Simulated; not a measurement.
GdNi3 (AuCu3-type structure)

Computed with an electronic-structure code (plane waves, PAW, 420 eV cutoff): PBE, scalar-relativistic, collinear spin, Γ-centred 8×8×8 mesh, 0.05 eV Gaussian smearing. The datasets are the program's generated set soft_2.

```
Gd Ni
1.0
     3.87751    0.00000    0.00000
     0.00000    3.87751    0.00000
     0.00000    0.00000    3.87751
Gd Ni
1 3
Direct
  0.00000 0.00000 0.00000
  0.00000 0.50000 0.50000
  0.50000 0.50000 0.00000
  0.50000 0.00000 0.50000
```

The start was a prototype's sites filled with these elements. The Crystallography Open Database lists the compound in space group R-3m, so this is a trial structure.

Magnetic state: ferromagnetic, site spin moments Gd 6.87; Ni 0.13 μB.

The cell above was scaled in volume, its shape and atoms being fixed by the lattice's symmetry. Energies are counted from the cell above.

The cell is relaxed to zero pressure at this level.

```
V (Å³/atom)  ΔE (meV/atom)  P (GPa)  largest moment (μB)
      13.77           17.9      7.5                 6.85
      13.99            9.2      5.2                 6.86
      14.28            2.2      2.5                 6.87
      14.57            0.0      0.0                 6.87
      14.87            2.0     -2.2                 6.88
      15.16            7.9     -4.2                 6.88
      15.59           23.0     -6.8                 6.89
      16.03           44.7     -9.0                 6.90
```

Task: What do the points give for the equilibrium volume, the bulk modulus and its pressure derivative (third-order Birch–Murnaghan)?

Result: V0 = 14.58 Å³/atom, B0 = 117 GPa, B0′ = 4.4.

B0·V0 = 117.0 GPa × 14.58 Å³ = 10.64 eV/atom sets the scale: near the minimum ΔE ≈ ½ B0 V0 x², with x = V/V0 − 1, and a pressure of 1.2 GPa squeezes the volume by about 1 %. At the ends of the curve: x = −5.5 % predicts 16.2 meV/atom and the run gives 17.9; x = +10.0 % predicts 53.1 meV/atom and the run gives 44.7. The lopsidedness is anharmonic: atoms resist being pushed together more than being pulled apart.

Without a U the 4f levels of Gd lie too near the Fermi level, so their share of the states there, and what hangs on it, is overstated. Scalar-relativistic only: spin–orbit splittings of the heavy atoms' levels are missing. The run wasn't fully tested for a lower electronic state. Site moments are of spin, integrated over atomic spheres. The run is a metal.

Time and hardware: 8 of the runs behind this (inputs of 4 atoms) took 13 to 37 s of wall time each (median 14 s), on 2 threads of Arm Neoverse V2. Launch command: `dft run input.yaml --threads 2 --pin off --max-ram 2662MiB --backend cpu --events-out ev --progress --plain --runs-dir out`. The hosts were shared with other jobs. The program was a development build.
